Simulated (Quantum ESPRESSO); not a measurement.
**PbS (Fm-3m): phonons against volume**

Wanted: mode Grüneisen parameters of PbS and a free-energy fit over volumes.

Main program and level: Quantum ESPRESSO 7.5; DFT LDA, scalar-relativistic, plane waves, GBRV ultrasoft pseudopotentials.

The database entry behind the starting cell differs from later determinations by our own check (about 0.1 % short), so it need not match the best structure at ambient conditions.

### Step 1. The starting structure

It takes space group Fm-3m (No. 225, cubic). Conventional cell: a = 5.931 Å, b = 5.931 Å, c = 5.931 Å, α = 90.00°, β = 90.00°, γ = 90.00°. Nearest to Pb lie 6 S at 2.97 Å. Nearest to S lie 6 Pb at 2.97 Å. Farther neighbours and most contacts between anions are not listed.

Coordinates:

```cif
data_structure
_symmetry_space_group_name_H-M 'P 1'
_symmetry_Int_Tables_number 1
_cell_length_a 4.1942
_cell_length_b 4.1942
_cell_length_c 4.1942
_cell_angle_alpha 60.000
_cell_angle_beta 60.000
_cell_angle_gamma 60.000
_cell_volume 52.17
loop_
_atom_site_label
_atom_site_type_symbol
_atom_site_fract_x
_atom_site_fract_y
_atom_site_fract_z
_atom_site_occupancy
Pb1 Pb 0.00000 0.00000 0.00000 1
S2 S 0.50000 0.50000 0.50000 1
```

### Step 2. Probe on a coarse mesh

Before spending time, one coarse run tells the gap and the pressure of the starting cell.

The input, probe.in:

```
 &control
    calculation='scf',
    prefix='x',
    outdir='./tmp',
    pseudo_dir='./pseudo',
    tprnfor=.true.,
    tstress=.true.,
    verbosity='high',
 /
 &system
    ibrav=0,
    nat=2,
    ntyp=2,
    ecutwfc=30.0,
    ecutrho=180.0,
    occupations='smearing',
    smearing='gaussian',
    degauss=0.01,
 /
 &electrons
    conv_thr=1.0d-07,
    mixing_beta=0.7,
    electron_maxstep=100,
 /
ATOMIC_SPECIES
 Pb    207.2000  Pb.upf
 S      32.0600  S.upf
CELL_PARAMETERS angstrom
     0.000000000    2.965750000    2.965750000
     2.965750000    0.000000000    2.965750000
     2.965750000    2.965750000    0.000000000
ATOMIC_POSITIONS crystal
 Pb     0.000000000   0.000000000   0.000000000
 S      0.500000000   0.500000000   0.500000000
K_POINTS automatic
 6 6 6 0 0 0
```

Run with:

```sh
> OMP_NUM_THREADS=1 mpirun -n 4 pw.x -nk 4 -in probe.in > probe.out
```

Output:

```text
Program PWSCF v.7.5

     This program is part of the open-source Quantum ESPRESSO suite
     for quantum simulation of materials; please cite
         "P. Giannozzi et al., J. Phys.:Condens. Matter 21 395502 (2009);
         "P. Giannozzi et al., J. Phys.:Condens. Matter 29 465901 (2017);
         "P. Giannozzi et al., J. Chem. Phys. 152 154105 (2020);
     in publications or presentations arising from this work. More details at

     Message from routine setup:
     using ibrav=0 with symmetry is DISCOURAGED, use correct ibrav instead

     G-vector sticks info
     --------------------
     sticks:   dense  smooth     PW     G-vecs:    dense   smooth      PW
     Sum         769     511    163                14331     7799    1411

     Using Slab Decomposition

     bravais-lattice index     =            0
     lattice parameter (alat)  =       7.9259  a.u.
     unit-cell volume          =     352.0710 (a.u.)^3
     number of atoms/cell      =            2
     number of atomic types    =            2
     number of electrons       =        20.00
     number of Kohn-Sham states=           14
     kinetic-energy cutoff     =      30.0000  Ry
     charge density cutoff     =     180.0000  Ry
     scf convergence threshold =      1.0E-07
     mixing beta               =       0.7000
     number of iterations used =            8  plain     mixing
     Exchange-correlation=  SLA  PZ   NOGX NOGC
                           (   1   1   0   0   0   0   0)

     celldm(1)=   7.925897  celldm(2)=   0.000000  celldm(3)=   0.000000
     celldm(4)=   0.000000  celldm(5)=   0.000000  celldm(6)=   0.000000

     crystal axes: (cart. coord. in units of alat)
               a(1) = (   0.000000   0.707107   0.707107 )
               a(2) = (   0.707107   0.000000   0.707107 )
               a(3) = (   0.707107   0.707107   0.000000 )

     reciprocal axes: (cart. coord. in units 2 pi/alat)
               b(1) = ( -0.707107  0.707107  0.707107 )
               b(2) = (  0.707107 -0.707107  0.707107 )
               b(3) = (  0.707107  0.707107 -0.707107 )

     PseudoPot. # 1 for Pb read from file:
     ./pseudo/Pb.upf
     Pseudo is Ultrasoft + core correction, Zval = 14.0
     Using radial grid of  899 points,  6 beta functions with:
                l(1) =   0
                l(2) =   0
                l(3) =   1
                l(4) =   1
                l(5) =   2
                l(6) =   2
     Q(r) pseudized with  6 coefficients,  rinner =    1.000   1.000   1.000
                                                       1.000   1.000

     PseudoPot. # 2 for S  read from file:
     ./pseudo/S.upf
     Pseudo is Ultrasoft + core correction, Zval =  6.0
     Using radial grid of  907 points,  6 beta functions with:
                l(1) =   0
                l(2) =   0
                l(3) =   1
                l(4) =   1
                l(5) =   2
                l(6) =   2
     Q(r) pseudized with  8 coefficients,  rinner =    1.300   1.300   1.300
                                                       1.300   1.300

     atomic species   valence    mass     pseudopotential
     Pb               14.00   207.20000     Pb( 1.00)
     S                 6.00    32.06000     S ( 1.00)

     48 Sym. Ops., with inversion, found

                                    s                        frac. trans.

      isym =  1     identity

 cryst.   s( 1) = (     1          0          0      )
                  (     0          1          0      )
                  (     0          0          1      )

 cart.    s( 1) = (  1.0000000 -0.0000000  0.0000000 )
                  ( -0.0000000  1.0000000  0.0000000 )
                  ( -0.0000000  0.0000000  1.0000000 )

      isym =  2     180 deg rotation - cart. axis [0,0,1]

 cryst.   s( 2) = (     0          1         -1      )
                  (     1          0         -1      )
                  (     0          0         -1      )

 cart.    s( 2) = ( -1.0000000  0.0000000  0.0000000 )
                  (  0.0000000 -1.0000000  0.0000000 )
                  (  0.0000000 -0.0000000  1.0000000 )

      isym =  3     180 deg rotation - cart. axis [0,1,0]

 cryst.   s( 3) = (     0         -1          1      )
                  (     0         -1          0      )
                  (     1         -1          0      )

 cart.    s( 3) = ( -1.0000000 -0.0000000 -0.0000000 )
                  (  0.0000000  1.0000000 -0.0000000 )
                  (  0.0000000  0.0000000 -1.0000000 )

      isym =  4     180 deg rotation - cart. axis [1,0,0]

 cryst.   s( 4) = (    -1          0          0      )
                  (    -1          0          1      )
                  (    -1          1          0      )

 cart.    s( 4) = (  1.0000000  0.0000000 -0.0000000 )
                  ( -0.0000000 -1.0000000 -0.0000000 )
                  ( -0.0000000 -0.0000000 -1.0000000 )

      isym =  5     180 deg rotation - cart. axis [1,1,0]

 cryst.   s( 5) = (    -1          0          1      )
[...]
cart.    s( 5) = ( -0.0000000  1.0000000 -0.0000000 )
[...]
isym =  6     180 deg rotation - cart. axis [1,-1,0]

 cryst.   s( 6) = (     0         -1          0      )
[...]
cart.    s( 6) = (  0.0000000 -1.0000000 -0.0000000 )
[...]
isym =  7      90 deg rotation - cart. axis [0,0,-1]

 cryst.   s( 7) = (     0          1          0      )
[...]
cart.    s( 7) = (  0.0000000  1.0000000  0.0000000 )
[...]
isym =  8      90 deg rotation - cart. axis [0,0,1]

 cryst.   s( 8) = (     1          0         -1      )
[...]
cart.    s( 8) = ( -0.0000000 -1.0000000  0.0000000 )
[...]
isym =  9     180 deg rotation - cart. axis [1,0,1]

 cryst.   s( 9) = (    -1          1          0      )
[...]
cart.    s( 9) = (  0.0000000  0.0000000  1.0000000 )
[...]
isym = 10     180 deg rotation - cart. axis [-1,0,1]

 cryst.   s(10) = (     0          0         -1      )
[...]
cart.    s(10) = ( -0.0000000  0.0000000 -1.0000000 )
[...]
isym = 11      90 deg rotation - cart. axis [0,1,0]

 cryst.   s(11) = (     0          0          1      )
[...]
cart.    s(11) = ( -0.0000000 -0.0000000  1.0000000 )
[...]
isym = 12      90 deg rotation - cart. axis [0,-1,0]

 cryst.   s(12) = (     1         -1          0      )
[...]
5.8107   7.2288  10.5112  13.0036  13.0036  13.6051

     occupation numbers
     1.0000   1.0000   1.0000   1.0000   1.0000   1.0000   1.0000   1.0000
     1.0000   1.0000   0.0000   0.0000   0.0000   0.0000

          k = 0.3536 0.1179-0.1179 (   977 PWs)   bands (ev):

    -8.4509  -8.4154  -8.4038  -8.3816  -8.3698  -4.4414   0.5553   5.6883
     5.7260   6.8577  10.2344  11.9608  12.2528  14.0722

     occupation numbers
     1.0000   1.0000   1.0000   1.0000   1.0000   1.0000   1.0000   1.0000
     1.0000   1.0000   0.0000   0.0000   0.0000   0.0000

          k =-0.2357-0.4714 0.4714 (   980 PWs)   bands (ev):

    -8.4603  -8.4172  -8.4036  -8.3748  -8.3592  -3.8839  -0.3400   5.3333
     5.9690   6.8421   9.9875  11.1297  11.7073  15.4799

     occupation numbers
     1.0000   1.0000   1.0000   1.0000   1.0000   1.0000   1.0000   1.0000
     1.0000   1.0000   0.0000   0.0000   0.0000   0.0000

          k =-0.1179-0.3536 0.3536 (   975 PWs)   bands (ev):

    -8.4451  -8.4221  -8.4000  -8.3734  -8.3723  -4.0377  -0.1811   5.0128
     6.4667   7.5751   9.3939  10.4963  12.0936  16.2946

     occupation numbers
     1.0000   1.0000   1.0000   1.0000   1.0000   1.0000   1.0000   1.0000
     1.0000   1.0000   0.0000   0.0000   0.0000   0.0000

          k = 0.0000-0.2357 0.2357 (   975 PWs)   bands (ev):

[...]
occupation numbers
[...]
k = 0.4714 0.0000-0.0000 (  1002 PWs)   bands (ev):

[...]
occupation numbers
[...]
k =-0.1179-0.5893 0.5893 (   987 PWs)   bands (ev):

[...]
occupation numbers
[...]
k =-0.0000-0.4714 0.4714 (   981 PWs)   bands (ev):

[...]
occupation numbers
[...]
k =-0.7071 0.0000 0.0000 (   982 PWs)   bands (ev):

    -8.5582  -8.4369  -8.3736  -8.3473  -8.3473  -3.5428   0.9719   3.0652
[...]
occupation numbers
     1.0000   1.0000   1.0000   1.0000   1.0000   1.0000   1.0000   1.0000
[...]
k =-0.2357-0.4714 0.7071 (   983 PWs)   bands (ev):

    -8.4807  -8.4115  -8.4041  -8.3698  -8.3644  -3.9365   0.1790   4.6458
[...]
occupation numbers
     1.0000   1.0000   1.0000   1.0000   1.0000   1.0000   1.0000   1.0000
     1.0000   1.0000   0.0000   0.0000   0.0000   0.0000

          k =-0.1179-0.3536 0.5893 (   976 PWs)   bands (ev):

    -8.4917  -8.4088  -8.3913  -8.3876  -8.3550  -3.6237  -0.0616   4.3153
     4.5617   7.2902  10.0379  12.3386  12.6678  15.9229

     occupation numbers
     1.0000   1.0000   1.0000   1.0000   1.0000   1.0000   1.0000   1.0000
     1.0000   1.0000   0.0000   0.0000   0.0000   0.0000

          k =-0.7071 0.2357 0.0000 (   978 PWs)   bands (ev):

    -8.5258  -8.4155  -8.3907  -8.3708  -8.3473  -3.5076   0.3867   3.4378
     4.3144   6.5002  11.3506  12.4618  13.3053  15.0532

     occupation numbers
     1.0000   1.0000   1.0000   1.0000   1.0000   1.0000   1.0000   1.0000
     1.0000   1.0000   0.0000   0.0000   0.0000   0.0000

     the Fermi energy is     8.4029 ev

!    total energy              =    -188.19695099 Ry
     estimated scf accuracy    <       0.00000005 Ry
     smearing contrib. (-TS)   =      -0.00009718 Ry
     internal energy E=F+TS    =    -188.19685381 Ry

     The total energy is F=E-TS. E is the sum of the following terms:
     one-electron contribution =     -36.90608732 Ry
     hartree contribution      =      31.43225412 Ry
     xc contribution           =     -71.49337655 Ry
     ewald contribution        =    -111.22964406 Ry

     convergence has been achieved in   7 iterations

     negative rho (up, down):  1.702E-02 0.000E+00

     Forces acting on atoms (cartesian axes, Ry/au):

     atom    1 type  1   force =     0.00000000   -0.00000000    0.00000000
     atom    2 type  2   force =     0.00000000    0.00000000   -0.00000000
     The non-local contrib.  to forces
     atom    1 type  1   force =     0.00000000    0.00000000   -0.00000000
     atom    2 type  2   force =    -0.00000000    0.00000000    0.00000000
     The ionic contribution  to forces
     atom    1 type  1   force =     0.00000000    0.00000000    0.00000000
     atom    2 type  2   force =     0.00000000   -0.00000000    0.00000000
     The local contribution  to forces
     atom    1 type  1   force =    -0.00000000   -0.00000000    0.00000000
     atom    2 type  2   force =    -0.00000000   -0.00000000   -0.00000000
     The core correction contribution to forces
     atom    1 type  1   force =     0.00000000    0.00000000   -0.00000000
     atom    2 type  2   force =    -0.00000000    0.00000000   -0.00000000
     The Hubbard contrib.    to forces
     atom    1 type  1   force =     0.00000000    0.00000000    0.00000000
     atom    2 type  2   force =     0.00000000    0.00000000    0.00000000
     The SCF correction term to forces
     atom    1 type  1   force =     0.00000000    0.00000000    0.00000000
     atom    2 type  2   force =     0.00000000    0.00000000    0.00000000

     Total force =     0.000000     Total SCF correction =     0.000000

     Computing stress (Cartesian axis) and pressure

     negative rho (up, down):  1.702E-02 0.000E+00
          total   stress  (Ry/bohr**3)                   (kbar)     P=      -28.63
  -0.00019459   0.00000000   0.00000000          -28.63        0.00        0.00
   0.00000000  -0.00019459   0.00000000            0.00      -28.63        0.00
   0.00000000   0.00000000  -0.00019459            0.00        0.00      -28.63

     kinetic stress (kbar)   9321.69     -0.00     -0.00
                               -0.00   9321.69     -0.00
                               -0.00     -0.00   9321.69

     local   stress (kbar)    467.10     -0.00      0.00
                               -0.00    467.10     -0.00
                                0.00     -0.00    467.10

     nonloc. stress (kbar)   5764.52     -0.00     -0.00
                               -0.00   5764.52     -0.00
                               -0.00     -0.00   5764.52

     hartree stress (kbar)   4377.76     -0.00      0.00
                               -0.00   4377.76      0.00
                                0.00      0.00   4377.76

     exc-cor stress (kbar)  17271.77      0.00      0.00
                                0.00  17271.77      0.00
                                0.00      0.00  17271.77

     corecor stress (kbar) -21739.84     -0.00     -0.00
                               -0.00 -21739.84     -0.00
                               -0.00     -0.00 -21739.84

     ewald   stress (kbar) -15491.62      0.00      0.00
                                0.00 -15491.62      0.00
                                0.00      0.00 -15491.62

     hubbard stress (kbar)      0.00      0.00      0.00
                                0.00      0.00      0.00
                                0.00      0.00      0.00

     DFT-D   stress (kbar)      0.00      0.00      0.00
[...]
XDM     stress (kbar)      0.00      0.00      0.00
[...]
dft-nl  stress (kbar)      0.00      0.00      0.00
                                0.00      0.00      0.00
                                0.00      0.00      0.00

     TS-vdW  stress (kbar)      0.00      0.00      0.00
                                0.00      0.00      0.00
                                0.00      0.00      0.00

     MDB     stress (kbar)      0.00      0.00      0.00
                                0.00      0.00      0.00
                                0.00      0.00      0.00

     3D-RISM stress (kbar)      0.00      0.00      0.00
                                0.00      0.00      0.00
                                0.00      0.00      0.00

     Writing all to output data dir ./tmp/x.save/ :
     XML data file, charge density, pseudopotentials, collected wavefunctions

   JOB DONE.
```

Run time: 2.5 s. Hardware: 4 MPI ranks of Arm Neoverse V1, shared host; 9.4 s of CPU time.

This step gave:

- volume per atom: 26.09 Å³
- pressure: -2.863 GPa
- gap on the k-mesh: 0.2381 eV

The start is under -2.9 GPa at this level and looks like an insulator or semiconductor on this mesh.

(Part 1 of 7 ends here.)

[Logs are printed without paths, hosts, clocks, repeated set-up lines and the standing remarks that a program may print on its own settings, such as how far it seeks lower states.]

[Hosts, paths, dates, database ids (printed as entryN), source tags and the programs' standing remarks are cut or masked in the printed files.]

[A step with changed settings may run another functional than the one named; its input shows which.]

[Of the runs on displaced cells, only some may be shown.]
